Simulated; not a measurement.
All numbers below come from DFT PBE, scalar-relativistic, plane waves, PAW. Settings: cutoff 420 eV, Γ-centred meshes spaced at most about 0.3 Å⁻¹, and about 0.25 Å⁻¹ or finer for metals (2π included), Gaussian smearing. No spin polarisation.

These are static total energies at zero pressure.

Two relaxed structures of ZrNb2N4:

A.

Space group C2/m (No. 12). a = 11.620 Å, b = 3.142 Å, c = 5.325 Å, α = 90.00°, β = 116.43°, γ = 90.00°
```tsv
atom	site	symmetry	x	y	z
Zr	2a	2/m	0.0000	0.0000	0.0000
Nb	4i	m	0.2178	0.5000	0.7184
N	4i	m	0.3656	0.5000	0.5472
N	4i	m	0.1405	0.5000	0.0010
```

B.

Space group Cmmm (No. 65). a = 4.222 Å, b = 10.864 Å, c = 3.772 Å, α = 90.00°, β = 90.00°, γ = 90.00°
| atom | site | symmetry | x | y | z |
| --- | --- | --- | --- | --- | --- |
| Zr | 2a | mmm | 0.0000 | 0.0000 | 0.0000 |
| Nb | 4j | m2m | 0.5000 | 0.1625 | 0.5000 |
| N | 4j | m2m | 0.5000 | 0.3588 | 0.5000 |
| N | 4i | m2m | 0.5000 | 0.1123 | 0.0000 |

Question: Which is lower in energy, and by how much?

Answer: A is lower, by 68 meV/atom. A has space group C2/m (No. 12), 12.4 Å³/atom and no gap on its mesh; B has space group Cmmm (No. 65), 12.4 Å³/atom and no gap. Counting N atoms around Nb and Zr (those within 1.25 times the shortest such distance or 1.15 times the sum of covalent radii, 1.27 where that leaves under three; a plus sign parts nearer from farther groups), A has Zr 6, Nb 3+3 and B has Zr 8, Nb 5. In A, Zr is surrounded by 6 N at 2.21–2.26 Å, 2 Nb at 2.94 Å and 2 Zr at 3.14 Å; Nb is surrounded by 3 N at 2.05–2.07 Å, 3 N at 2.28–2.29 Å and 1 Zr at 2.94 Å; around N on its first site lie 2 Nb at 2.05 Å, 1 Zr at 2.21 Å and 1 Nb at 2.28 Å; 1 more site not described. In B, Zr has 8 N at 2.43–2.44 Å and 8 Nb at 3.34 Å; Nb has 2 N at 1.96 Å, 3 N at 2.12–2.13 Å, 2 Nb at 2.84 Å and 4 Zr at 3.34 Å; around N on its first site lie 3 Nb at 2.12–2.13 Å and 2 Zr at 2.43 Å; 1 more site not described. Both come from invented guesses. The lowest form computed isn't among them: it has space group P2/m (No. 10), 12.3 Å³/atom and lies 76 meV/atom below the best shown.

Cells relaxed within their symmetry can be saddle points. Some types were kept out of the candidates beforehand, so the set may lack a known form.
